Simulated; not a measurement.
Theory: DFT PBE, scalar-relativistic, plane waves, PAW. All cells share a 420 eV cutoff and Γ-centred k meshes spaced at most about 0.3 Å⁻¹ (about 0.25 or finer for metals, 2π included). No spin polarisation.

All energies are static (0 K, no zero-point motion).

Task: Order these relaxed structures of As3Se2 by energy, lowest first, with the energy over the lowest of them.
A.

Space group P-6m2 (No. 187). a = 4.749 Å, b = 4.749 Å, c = 5.697 Å, α = 90.00°, β = 90.00°, γ = 120.00°
| atom | site | symmetry | x | y | z |
| --- | --- | --- | --- | --- | --- |
| As | 2g | 3m. | 0.0000 | 0.0000 | 0.7211 |
| As | 1e | -6m2 | 0.6667 | 0.3333 | 0.0000 |
| Se | 1f | -6m2 | 0.6667 | 0.3333 | 0.5000 |
| Se | 1c | -6m2 | 0.3333 | 0.6667 | 0.0000 |

B.

Space group R-3m:H (No. 166). a = 3.726 Å, b = 3.726 Å, c = 28.652 Å, α = 90.00°, β = 90.00°, γ = 120.00°
| atom | site | symmetry | x | y | z |
| --- | --- | --- | --- | --- | --- |
| As | 6c | 3m | 0.6667 | 0.3333 | 0.9422 |
| As | 3a | -3m | 0.0000 | 0.0000 | 0.0000 |
| Se | 6c | 3m | 0.3333 | 0.6667 | 0.8876 |

Result: B (0 meV/atom), A (414 meV/atom). Counting Se atoms around As (those within 1.25 times the shortest such distance or 1.15 times the sum of covalent radii; the shortest distance is added where it is long for a bond; a slash parts the counts of unlike sites): B has As 3/6 from 3.9 Å; A has As 5/6 from 3.0 Å. A holds As–As pairs (shortest 2.52 Å); in B the shortest As–As distance is 2.71 Å, near bonding range too. Both come from invented guesses. The lowest form computed isn't among them: it has space group C2/m (No. 12), 37.0 Å³/atom and lies 122 meV/atom below the best shown. Even the lowest of the cells shown lies +0.08 eV/atom against the elements.

Weakly bound directions are ill-defined at this level, which has no dispersion term (R-3m), and this can change margins and order among such cells. In R-3m, P-6m2 an odd number of electrons in the primitive cell allows no gap without spin; a larger cell or a magnetic state could open one. Cells relaxed within their symmetry can be saddle points. Some candidate types were left out of the draw beforehand, so a known form may be missing.
